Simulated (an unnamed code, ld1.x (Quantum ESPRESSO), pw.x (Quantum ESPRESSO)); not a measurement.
## Equation-of-state test of one TM potential (rubidium)

```json
{
  "Element": "rubidium (Rb)",
  "Generator": "ld1.x (Quantum ESPRESSO) 7.5",
  "Type": "norm-conserving Troullier–Martins (Kleinman–Bylander form)",
  "Functional": "PBE",
  "Relativity": "scalar-relativistic",
  "Frozen core": "[Kr]",
  "Valence charge": "1",
  "Reference configuration": "4d0 5s0 5p1",
  "Partial waves": "5p (bound): rc 4.20 bohr; 4d (bound, empty): rc 4.20 bohr; 4f channel at 0.05 Ry: rc 4.40 bohr; 5s (bound, empty): rc 3.25 bohr",
  "Local potential": "the s channel",
  "Core correction": "none"
}
```

Atomic tests: cutoffs needed: 6 Ry and 6 Ry (the cutoffs (Ry, on a coarse ladder) from which the occupation-weighted sum of valence levels, in a spherical-Bessel basis at the reference potential, stays within 10 and 1 mRy of its value at 400 Ry); ghost test: no extra level below or beside the all-electron valence levels (p, d, f, s tested) (spherical-Bessel basis up to 400 Ry, 20 bohr box); largest excitation error: +169 meV (all-electron minus pseudo) for 4d1 5s0 5p0, out of 4 test configurations.

Crystal test: fcc Rb in pw.x 7.5, no spin, 8³ k-points, Fermi–Dirac smearing 0.01 Ry, cutoffs 35/140 Ry. The reference is all-electron LAPW (unnamed code) with the same functional, mesh and smearing; V0 and B0 come from Birch–Murnaghan fits to the pressures at five volumes. Errors are pseudo minus all-electron; Δ is the rms difference of the E(V) curves that follow from these fits, minima aligned, over ±6 % about the mean V0. Mesh and smearing are coarse, so the numbers serve the comparison and aren't converged zero-temperature values; the lattice is a test structure that the element need not adopt.

All-electron: a0 = 7.166 Å (V0 = 91.99 Å³/atom), B0 = 2.7 GPa.

Problem. How far does the potential miss the all-electron equation of state?

Solution. mean pressure error (GPa): -0.57. The pressure does not cross zero within the volumes sampled, so no fit is given. This is a poor potential for the solid.

| V (Å³/atom) | P all-electron (GPa) | P pseudo (GPa) |
| --- | --- | --- |
| 87.503 | 0.15 | -0.52 |
| 89.805 | 0.07 | -0.55 |
| 92.108 | -0.00 | -0.57 |
| 94.411 | -0.07 | -0.59 |
| 96.713 | -0.12 | -0.61 |

Problem. At the middle volume, how do free energy and pressure move when the wave cutoff is lowered (ecutrho kept at four times it)?

Solution.

| cutoff (Ry) | shift of F (meV/atom) | shift of P (GPa) |
| --- | --- | --- |
| 16 | +0.4 | +0.00 |
| 21 | +0.3 | +0.00 |
| 28 | +0.1 | +0.00 |

The run at the middle volume (29 k-points, 6 iterations) took about 7.3 s on one core of a shared host (Neoverse-V1, 32 threads, 247 GiB, load 56).
